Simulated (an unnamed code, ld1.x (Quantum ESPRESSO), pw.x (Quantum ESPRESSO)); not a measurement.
Equation-of-state test of one PAW potential (Br (Z = 35))

- Element: bromine
- Generator: ld1.x (Quantum ESPRESSO) 7.5
- Type: PAW
- Functional: PBEsol
- Relativity: scalar-relativistic
- Frozen core: [Ar] 3d10
- Valence charge: 7
- Reference configuration: 4s2 4p5
- Partial waves: 4s (bound): rcut 1.25, rcutus 1.40 bohr; 4s channel at 2.05 Ry: rcut 1.25, rcutus 1.40 bohr; 4p (bound): rcut 1.45, rcutus 1.65 bohr; 4p channel at 0.55 Ry: rcut 1.45, rcutus 1.65 bohr; 4d channel at -0.2 Ry: rcut 1.50, rcutus 2.00 bohr
- Local potential: all-electron potential smoothed inside 1.85 bohr (lloc = -2)
- Core correction: Bessel-smoothed model core inside 1.40 bohr
- Augmentation charge: PSQ, inside the norm-conserving radii

Atomic tests: cutoffs needed: 18 Ry and 40 Ry (the cutoffs (Ry, on a coarse ladder) from which the occupation-weighted sum of valence levels, in a spherical-Bessel basis at the reference potential, stays within 10 and 1 mRy of its value at 400 Ry); ghost test: no extra level below or beside the all-electron valence levels (s, p, d, f tested) (spherical-Bessel basis up to 400 Ry, 20 bohr box); largest excitation error: -212 meV (all-electron minus pseudo) for 4s2 4p1, out of 7 test configurations.

Crystal test: diamond Br in pw.x 7.5, no spin, 8³ k-points, Fermi–Dirac smearing 0.01 Ry, cutoffs 50/400 Ry. The reference is all-electron LAPW (unnamed code) with the same functional, mesh and smearing; V0 and B0 come from Birch–Murnaghan fits to the pressures at five volumes. Errors are pseudo minus all-electron; Δ is the rms difference of the E(V) curves that follow from these fits, minima aligned, over ±6 % about the mean V0. Mesh and smearing are coarse, so the numbers serve the comparison and aren't converged zero-temperature values; the lattice is a test structure that the element need not adopt.

All-electron: a0 = 6.874 Å (V0 = 40.61 Å³/atom), B0 = 17.2 GPa.

Q: How far does the potential miss the all-electron equation of state?

A: mean pressure error (GPa): +0.01; a0 (Å): 6.876; a0 error (%): +0.02; B0 error (%): +0.3; Δ (meV/atom): 0.1.

```csv
V (Å³/atom),P all-electron (GPa),P pseudo (GPa)
38.574,1.01,1.03
39.589,0.47,0.48
40.604,0.00,0.01
41.619,-0.40,-0.39
42.634,-0.74,-0.73
```

Q: At the middle volume, how do free energy and pressure move when the wave cutoff is lowered (ecutrho held at 400 Ry)?

A:

```
cutoff (Ry)  shift of F (meV/atom)  shift of P (GPa)
         22                  +46.1             -0.47
         30                  +20.8             -0.16
         40                   +3.1             -0.07
```

The run at the middle volume (29 k-points, 6 iterations) took about 16 s on one core of a shared host (AMD EPYC 9R45, 192 threads, 1484 GiB, load 104).
